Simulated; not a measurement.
Runs of the program on CrF2. Symmetry: C2/m, No. 12, monoclinic system. Conventional cell: a = 5.364 Å, b = 3.288 Å, c = 3.782 Å, α = 90.00°, β = 90.04°, γ = 90.00°. Around Cr (site symmetry 2/m) lie 6 F at 2.00 to 2.22 Å. F (site symmetry m) is surrounded by 3 Cr at 2.00 to 2.22 Å. The cell comes from a database or a generator and needn't be the stable form of this composition.

```csv
level,spin,U,fixed moment (μB),gap on the mesh (eV),pressure (GPa),moment (μB),largest force (eV/Å)
PBE+U,"collinear, ferromagnetic start",Cr d U = 2 eV,-,0.96,9.2,4.00,1.40
PBE+U,off,Cr d U = 2 eV,-,0.73,(b),-,2.01
PBEsol+U,"collinear, ferromagnetic start",Cr d U = 2 eV,-,0.77,3.2,4.00,(c)
PBE+U,"collinear, ferromagnetic start",Cr d U = 6 eV,-,2.58,12.5,4.00,(a)
PBEsol+U,"collinear, ferromagnetic start",Cr d U = 2 eV,2,-,-2.9,2.00,(d)
```

Alike in all rows: task single point; potentials or basis built-in PAW; cell as given; k mesh 7 × 7 × 5; cutoff (eV) 420; smearing gaussian 0.05 eV.

Task: Fill in the values left out.

Result: (a) 1.23; (b) -0.9; (c) 1.51; (d) 1.75.

Caveats: forces of over 1 eV/Å show positions far from the minimum, so gaps and moduli don't describe the material at rest; the magnetic or orbital state may not be the lowest (some runs); odd divisions of the mesh miss points on the zone boundary, where band edges often lie, so the gap on the mesh can be too wide (some runs); a cell with one magnetic atom can't hold antiferromagnetic order, which such compounds often take (some runs); the PAW data sets come from PBE, with cores solved anew for the run's functional, which leaves a small shift of forces and pressure (some runs); the total moment is fixed, so each spin has its own Fermi level (some runs); the thresholds are loose for stress (some runs).

A k mesh can miss the band edges.

Wall times with 3 atoms in the input: PBE+U single point (3 runs), 6.1 to 31 s each; PBEsol+U single point (2 runs), 9 s to 2.5 min each. They ran on 2 threads of Arm Neoverse N1. Launch command: `dft run input.yaml --threads 2 --pin off --max-ram 5632MiB --backend cpu --events-out ev --progress --plain --runs-dir out`. The times give a sense of scale, and aren't a controlled comparison. The hosts were shared, so the times are rough. The program was a development build.
